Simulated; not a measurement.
**Ga, A15: geometry optimisation**

Theory: DFT, LDA (PW92), plane waves (420 eV) with PAW, scalar-relativistic. The PAW files were generated under PBE, with cores re-solved for the functional.

k-point mesh 5×5×5, Fermi-Dirac smearing 0.1 eV, no spin polarisation. Cell and atoms relax.

Starting structure:

```
Ga
1.0
     5.39194    0.00000    0.00000
     0.00000    5.39194    0.00000
     0.00000    0.00000    5.39194
Ga
8
Cartesian
  0.0000 0.0000 0.0000
  2.6960 2.6960 2.6960
  1.3480 0.0000 2.6960
  4.0440 0.0000 2.6960
  2.6960 1.3480 0.0000
  2.6960 4.0440 0.0000
  0.0000 2.6960 1.3480
  0.0000 2.6960 4.0440
```

Problem. What cell does the relaxation end in?

Solution. Pm-3n with a = 5.204 Å; 17.61 Å³ per atom against 19.59 at the start (-10.1 %).

Problem. How much energy does the relaxation gain?

Solution. 35.2 meV per atom.

Path of the relaxation (the plane waves are chosen anew near the end, which can shift the energy a little):

| step | E − E(final) (meV/atom) | V (Å³/atom) | P (GPa) | max force (eV/Å) |
| --- | --- | --- | --- | --- |
| 0 | 35.18 | 19.595 | -5.13 | 0.000 |
| 1 | 1.85 | 17.168 | 1.67 | 0.000 |
| 2 | -0.21 | 17.705 | -0.33 | 0.000 |
| 3 | -0.32 | 17.615 | -0.02 | 0.000 |
| 4 | 0.00 | 17.615 | -0.02 | 0.000 |

Run time: the run behind this (8 atoms in its input) needed 23 s of wall time on 2 threads (processor not recorded). The program was a development build.
